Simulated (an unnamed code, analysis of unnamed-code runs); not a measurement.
## A hop of Li in Cs2Li3Br5 (C2/m), charge −1

Aim: the barrier of one jump in Cs2Li3Br5 (C2/m) at charge −1: V_Li hop (4.3 Å). The model is a cell of 60 host atoms with 1 Li taken out; Li is the atom that moves.

Program: the unnamed code. Level of theory: plane-wave PAW DFT, PBEsol; nudged elastic band between two relaxed defect structures at fixed charge in a uniform background. Results are calculated unless marked as measured.

Most raw output is cut from this account.

**1. The structure**

The cell holds 59 atoms: 12 Cs, 17 Li and 30 Br. Cell: a = 15.495 Å, b = 12.965 Å, c = 9.925 Å, α = 90.0°, β = 114.9°, γ = 90.0°. It derives from Cs2Li3Br5 (space group C2/m). Nearest the centre at fractional (0.452, 0.500, 0.708): Br39 at 1.30 Å, Li25 at 2.16 Å, Li30 at 2.67 Å, Br51 at 3.28 Å, Br32 at 3.28 Å, Br57 at 3.28 Å, Br38 at 3.28 Å, Cs22 at 3.56 Å. The cell carries charge −1.

The cell's shortest repeat is 9.9 Å.

**2. Relaxation of the start point, charge −1**

A barrier is counted from a minimum, so both ends are relaxed first. Small random displacements break the symmetry of the ideal sites, so that the defect can distort if it gains by it. The charge of −1 is set by the electron count, and a uniform background keeps the cell neutral.

Contents of qm1.start/input.yaml:

```yaml
crystal:
  lattice:
    - [15.49485591, 0.0, -0.00017883]
    - [0.0, 12.96468101, 0.0]
    - [-4.17735126, 0.0, 9.00330237]
  atoms:
    - { symbol: Cs, position: [0.18607097, 0.0, 0.72663788] }
    - { symbol: Cs, position: [0.68607097, 0.16666667, 0.72663788] }
    - { symbol: Cs, position: [0.31392903, 0.16666667, 0.27336212] }
    - { symbol: Cs, position: [0.81392903, 0.0, 0.27336212] }
    - { symbol: Li, position: [0.45099841, 0.0, 0.7086854] }
    - { symbol: Li, position: [0.95099841, 0.16666667, 0.7086854] }
    - { symbol: Li, position: [0.04900159, 0.16666667, 0.2913146] }
    - { symbol: Li, position: [0.54900159, 0.0, 0.2913146] }
[... 47 atom lines left out ...]
    - { symbol: Br, position: [0.0, 0.83333333, 0.5] }
    - { symbol: Br, position: [0.5, 0.66666667, 0.5] }
    - { symbol: Br, position: [0.36675795, 0.83333333, 0.70271603] }
    - { symbol: Br, position: [0.86675795, 0.66666667, 0.70271603] }
total_charge: -1
basis:
  ecutwfc: 420
  xc_grid: 2
hamiltonian:
  xc: pbesol
kpoints:
  mp_grid: { grid: [1, 1, 1], shift: [0.25, 0.25, 0.25] }
scf:
  occupations: { method: fixed }
  max_iter: 150
output:
  forces: true
relax:
  f_tol: 0.02
  max_steps: 70
  random_displacement: { amplitude: 0.03, seed: 5273 }
```

Launch:

```console
$ dft run input.yaml --threads 4 --pin off --max-ram 7536MiB --backend cpu --events-out ev --progress --plain --runs-dir out
```

The job ended after 1.7 min (4 threads of Arm Neoverse V1, shared host; peak memory 2.3 GiB; 6.5 min of CPU time).

Step by step:

| step | energy less that of the first step (eV) | largest force component (eV/Å) |
| --- | --- | --- |
| 1 | 0.0000 | 0.3592 |
| 2 | -0.2747 | 0.1584 |
| 3 | -0.3153 | 0.0672 |
| 4 | -0.3369 | 0.0442 |
| 5 | -0.3391 | 0.0245 |
| 6 | -0.3426 | 0.0125 |
| 7 | -0.3434 | 0.0077 |

The atoms that moved most (Å, from the sites as typed, ahead of the random displacement, the mean shift of all atoms taken out):

| atom | dx | dy | dz | length |
| --- | --- | --- | --- | --- |
| Li30 | 0.050 | 0.316 | -0.331 | 0.461 |
| Li49 | 0.062 | -0.259 | -0.315 | 0.413 |
| Cs41 | 0.167 | 0.001 | -0.051 | 0.175 |
| Br58 | -0.042 | 0.113 | -0.063 | 0.136 |
| Br39 | -0.036 | -0.114 | -0.059 | 0.133 |
| Cs43 | 0.029 | -0.028 | 0.124 | 0.130 |
| Cs23 | 0.035 | 0.022 | 0.115 | 0.122 |
| Br33 | -0.067 | -0.088 | 0.039 | 0.117 |

Neighbours of Li25 at the end:

| atom | distance (Å) |
| --- | --- |
| Br39 | 2.445 |
| Br32 | 2.469 |
| Br19 | 2.505 |
| Br38 | 2.508 |
| Li30 | 3.413 |
| Li10 | 3.435 |
| Br33 | 3.942 |
| Cs22 | 4.139 |
| Cs21 | 4.161 |
| Cs2 | 4.176 |

Read from the output:

```
free energy                                                                                       : -152667.5221 eV
r.m.s. move of the farther half of the atoms                                                      : 0.03549 Å
largest move from the ideal geometry of this structure, a common shift of the far atoms taken out : 0.4673 Å
```

The relaxation gained 0.343 eV and ended with a largest force component of 0.0077 eV/Å.

**3. Relaxation of the end point, charge −1**

The end point is relaxed in the same cell and settings, so that the two energies compare. Atoms more than 3.2 Å from the middle of the hop start where the first relaxation left them, the nearer ones on or close to their ideal places, with small random displacements.

Contents of qm1.end/input.yaml:

```yaml
crystal:
  lattice:
    - [15.49485591, 0.0, -0.00017883]
    - [0.0, 12.96468101, 0.0]
    - [-4.17735126, 0.0, 9.00330237]
  atoms:
    - { symbol: Cs, position: [0.18729171, -0.00026939, 0.72944836] }
    - { symbol: Cs, position: [0.68615793, 0.16609802, 0.7277079] }
[... 16 atom lines left out ...]
    - { symbol: Br, position: [0.36353696, 0.16613325, 0.69846053] }
[... 2 atom lines left out ...]
    - { symbol: Cs, position: [0.67908042, 0.50265026, 0.72290558] }
    - { symbol: Cs, position: [0.31925147, 0.50130238, 0.2844433] }
[... 1 atom line left out ...]
    - { symbol: Li, position: [0.452388, 0.666667, 0.707126] }
[... 4 atom lines left out ...]
    - { symbol: Li, position: [0.5, 0.5, 0.0] }
[... 1 atom line left out ...]
    - { symbol: Br, position: [0.59764212, 0.33069959, 0.93802728] }
    - { symbol: Br, position: [0.3976711, 0.32618334, 0.06306114] }
[... 4 atom lines left out ...]
    - { symbol: Br, position: [0.50138286, 0.32891564, 0.49917296] }
    - { symbol: Br, position: [0.36675795, 0.5, 0.70271603] }
[... 11 atom lines left out ...]
    - { symbol: Br, position: [0.60419031, 0.66714711, 0.94307373] }
    - { symbol: Br, position: [0.40225579, 0.66694416, 0.0567452] }
[... 4 atom lines left out ...]
    - { symbol: Br, position: [0.50233788, 0.66617063, 0.49359892] }
[... 1 atom line left out ...]
    - { symbol: Br, position: [0.86754423, 0.66616941, 0.70586] }
total_charge: -1
basis:
  ecutwfc: 420
  xc_grid: 2
hamiltonian:
  xc: pbesol
kpoints:
  mp_grid: { grid: [1, 1, 1], shift: [0.25, 0.25, 0.25] }
scf:
  occupations: { method: fixed }
  max_iter: 150
output:
  forces: true
relax:
  f_tol: 0.02
  max_steps: 70
  random_displacement: { amplitude: 0.01, seed: 5273 }
```

Wall time 1.8 min (4 threads); peak memory 2.3 GiB; 6.8 min of CPU time.

The steps of the relaxation:

| step | energy less that of the first step (eV) | largest force component (eV/Å) |
| --- | --- | --- |
| 1 | 0.0000 | 0.4689 |
| 2 | -0.3596 | 0.1295 |
| 3 | -0.4308 | 0.0870 |
| 4 | -0.4682 | 0.0467 |
| 5 | -0.4689 | 0.0561 |
| 6 | -0.4779 | 0.0325 |
| 7 | -0.4794 | 0.0055 |

The atoms that moved most (Å, from the sites as typed, ahead of the random displacement):

| atom | dx | dy | dz | length |
| --- | --- | --- | --- | --- |
| Li10 | 0.165 | 0.280 | -0.347 | 0.475 |
| Li49 | -0.180 | 0.258 | 0.341 | 0.464 |
| Li30 | 0.067 | -0.303 | -0.342 | 0.462 |
| Cs41 | -0.161 | -0.003 | 0.099 | 0.189 |
| Cs21 | 0.157 | 0.000 | -0.082 | 0.177 |
| Br33 | 0.109 | 0.080 | -0.054 | 0.145 |
| Br13 | -0.007 | -0.144 | 0.007 | 0.144 |
| Br52 | -0.097 | 0.070 | 0.065 | 0.136 |

Neighbours of Li25 at the end:

| atom | distance (Å) |
| --- | --- |
| Br39 | 2.444 |
| Br51 | 2.470 |
| Br58 | 2.505 |
| Br57 | 2.507 |
| Li30 | 3.393 |
| Li49 | 3.453 |
| Br52 | 3.944 |
| Cs22 | 4.145 |
| Cs41 | 4.161 |
| Cs42 | 4.175 |

Read from the output:

```
free energy                                                                                       : -152667.5228 eV
r.m.s. move of the farther half of the atoms                                                      : 0.03884 Å
largest move from the ideal geometry of this structure, a common shift of the far atoms taken out : 0.4572 Å
```

The relaxation gained 0.479 eV and ended with a largest force component of 0.0055 eV/Å. The end lies within 1 meV of the start.

**4. Nudged elastic band, charge −1**

5 movable images are laid between the ends on a pair-potential path, which keeps atoms from colliding in the first guess. Each image feels the true force across the path and a spring force along it. The highest image is set to climb to the top of the path.

This step: plane-wave PAW DFT, PBEsol; nudged elastic band between two relaxed defect structures at fixed charge in a uniform background.

Contents of qm1.neb/input.yaml:

```yaml
crystal:
  lattice:
    - [15.49485591, 0.0, -0.00017883]
    - [0.0, 12.96468101, 0.0]
    - [-4.17735126, 0.0, 9.00330237]
  atoms:
    - { symbol: Cs, position: [0.1877617, 1.104e-05, 0.73106305] }
    - { symbol: Cs, position: [0.68662793, 0.16637845, 0.72932258] }
    - { symbol: Cs, position: [0.31360949, 0.16625403, 0.27680083] }
    - { symbol: Cs, position: [0.8125667, -0.00082828, 0.27293199] }
    - { symbol: Li, position: [0.44971075, 0.00121476, 0.70864843] }
    - { symbol: Li, position: [0.95103283, 0.16653856, 0.71032405] }
    - { symbol: Li, position: [0.04852854, 0.16650801, 0.29216153] }
    - { symbol: Li, position: [0.5495878, -0.00170052, 0.28933198] }
    - { symbol: Li, position: [-0.00048791, -0.0014806, 0.00098504] }
    - { symbol: Li, position: [0.49387026, 0.16690924, 0.00124699] }
    - { symbol: Br, position: [0.09812015, 0.16650771, 0.94159928] }
    - { symbol: Br, position: [0.59790258, 0.0002984, 0.93984305] }
    - { symbol: Br, position: [0.3989014, 0.00518202, 0.06482136] }
    - { symbol: Br, position: [0.90060436, 0.16635491, 0.06207332] }
    - { symbol: Br, position: [0.13172317, -0.00029963, 0.29604702] }
    - { symbol: Br, position: [0.63524998, 0.16654754, 0.30041524] }
    - { symbol: Br, position: [-0.00051364, 0.1665536, 0.50078955] }
    - { symbol: Br, position: [0.50175318, 0.00382186, 0.501088] }
    - { symbol: Br, position: [0.36400696, 0.16641368, 0.70007522] }
    - { symbol: Br, position: [0.86809405, -0.00086855, 0.70550953] }
    - { symbol: Cs, position: [0.18776474, 0.33309987, 0.73065828] }
    - { symbol: Cs, position: [0.67955042, 0.50293069, 0.72452026] }
    - { symbol: Cs, position: [0.31972146, 0.50158281, 0.28605798] }
    - { symbol: Cs, position: [0.81236279, 0.33408573, 0.27299533] }
    - { symbol: Li, position: [0.4500113, 0.33161047, 0.70853244] }
    - { symbol: Li, position: [0.95224738, 0.50079349, 0.71091065] }
    - { symbol: Li, position: [0.04808261, 0.49961322, 0.29119672] }
    - { symbol: Li, position: [0.54935592, 0.3352306, 0.28821031] }
    - { symbol: Li, position: [-0.00028202, 0.33493025, 0.00098307] }
    - { symbol: Li, position: [0.4933853, 0.52430623, -0.03687325] }
    - { symbol: Br, position: [0.10071656, 0.50145629, 0.94156544] }
    - { symbol: Br, position: [0.59811212, 0.33098002, 0.93964196] }
    - { symbol: Br, position: [0.3981411, 0.32646377, 0.06467582] }
    - { symbol: Br, position: [0.9007439, 0.49785605, 0.06009481] }
    - { symbol: Br, position: [0.13188471, 0.33322996, 0.29615729] }
    - { symbol: Br, position: [0.6385362, 0.49913912, 0.30568077] }
    - { symbol: Br, position: [0.00107318, 0.50022731, 0.50184555] }
    - { symbol: Br, position: [0.50185285, 0.32919607, 0.50078765] }
    - { symbol: Br, position: [0.3627452, 0.49113392, 0.69602003] }
    - { symbol: Br, position: [0.86792056, 0.33381362, 0.7054721] }
    - { symbol: Cs, position: [0.19544712, 0.66669546, 0.72090056] }
    - { symbol: Cs, position: [0.6797372, 0.83023383, 0.72374795] }
    - { symbol: Cs, position: [0.31963109, 0.83110782, 0.28700681] }
    - { symbol: Cs, position: [0.81319499, 0.6666399, 0.27421385] }
    - { symbol: Li, position: [0.95239378, 0.83204069, 0.71112907] }
    - { symbol: Li, position: [0.048126, 0.83324876, 0.2912398] }
    - { symbol: Li, position: [0.55210842, 0.66703594, 0.29357243] }
    - { symbol: Li, position: [0.00354576, 0.66672542, -0.00092865] }
    - { symbol: Li, position: [0.49463426, 0.81327864, -0.03511065] }
    - { symbol: Br, position: [0.10089312, 0.83117849, 0.94167432] }
    - { symbol: Br, position: [0.6046603, 0.66742754, 0.94468841] }
    - { symbol: Br, position: [0.40272579, 0.66722459, 0.05835988] }
    - { symbol: Br, position: [0.90087988, 0.83485885, 0.06012126] }
    - { symbol: Br, position: [0.13105481, 0.66643159, 0.29455159] }
    - { symbol: Br, position: [0.63893347, 0.83460072, 0.30635676] }
    - { symbol: Br, position: [0.00107966, 0.83292281, 0.50180029] }
    - { symbol: Br, position: [0.50280787, 0.66645106, 0.4952136] }
    - { symbol: Br, position: [0.3622869, 0.84197005, 0.69566611] }
    - { symbol: Br, position: [0.86801423, 0.66644983, 0.70747469] }
total_charge: -1
basis:
  ecutwfc: 420
  xc_grid: 2
hamiltonian:
  xc: pbesol
kpoints:
  mp_grid: { grid: [1, 1, 1], shift: [0.25, 0.25, 0.25] }
scf:
  occupations: { method: fixed }
  max_iter: 150
output:
  forces: true
neb:
  images: 5
  f_tol: 0.04
  climbing: true
  initial_path: idpp
  max_iterations: 45
  order_check: false
  final_atoms:
    - { symbol: Cs, position: [0.18774392, 0.00047407, 0.73121036] }
    - { symbol: Cs, position: [0.6799226, 0.17023754, 0.7230773] }
[... 16 atom lines left out ...]
    - { symbol: Br, position: [0.36185259, 0.15847454, 0.69449654] }
[... 2 atom lines left out ...]
    - { symbol: Cs, position: [0.6798176, 0.49767765, 0.72336383] }
    - { symbol: Cs, position: [0.31965661, 0.49873867, 0.28622535] }
[... 1 atom line left out ...]
    - { symbol: Li, position: [0.44977439, 0.66850912, 0.70805789] }
[... 4 atom lines left out ...]
    - { symbol: Li, position: [0.49431458, 0.4778541, -0.03720904] }
[... 1 atom line left out ...]
    - { symbol: Br, position: [0.60515277, 0.3336215, 0.94420016] }
    - { symbol: Br, position: [0.40331278, 0.33357175, 0.05784041] }
[... 4 atom lines left out ...]
    - { symbol: Br, position: [0.50248311, 0.33393551, 0.49500924] }
    - { symbol: Br, position: [0.36228847, 0.50927778, 0.69536694] }
[... 11 atom lines left out ...]
    - { symbol: Br, position: [0.59766894, 0.66772365, 0.93955785] }
    - { symbol: Br, position: [0.39818314, 0.67355946, 0.06472407] }
[... 4 atom lines left out ...]
    - { symbol: Br, position: [0.50195938, 0.67128251, 0.50078633] }
[... 1 atom line left out ...]
    - { symbol: Br, position: [0.86808773, 0.66666684, 0.70603629] }
```

Run time: 19 min. Hardware: 4 threads; peak memory 5 GiB.

Images along the path:

| image | path (Å) | energy (eV) | Li25: x, y, z (Å) |
| --- | --- | --- | --- |
| 0 | 0.000 | 0.0000 | 4.013, 4.299, 6.379 |
| 1 | 0.999 | 0.2091 | 4.260, 4.888, 6.291 |
| 2 | 1.998 | 0.4771 | 4.653, 5.722, 6.234 |
| 3 | 2.996 | 0.4927 | 4.803, 6.567, 6.209 |
| 4 | 3.935 | 0.4594 | 4.627, 7.328, 6.264 |
| 5 | 4.873 | 0.1897 | 4.254, 8.117, 6.310 |
| 6 | 5.811 | -0.0007 | 4.011, 8.667, 6.375 |

Numbers from this step:

| Property | Result |
| --- | --- |
| free energy | -152667.0294 eV |
| barrier forward | 0.4927 eV |
| barrier backward | 0.4934 eV |
| end less start | -6.75e-4 eV |
| hop length | 4.368 Å |

(Continued in part 2 of 2.)

[Logs are printed without paths, hosts, clocks, repeated set-up lines and the standing remarks that a program may print on its own settings, such as how far it seeks lower states.]

[Hosts, paths, dates, database ids (printed as entryN), source tags and the programs' standing remarks are cut or masked in the printed files.]
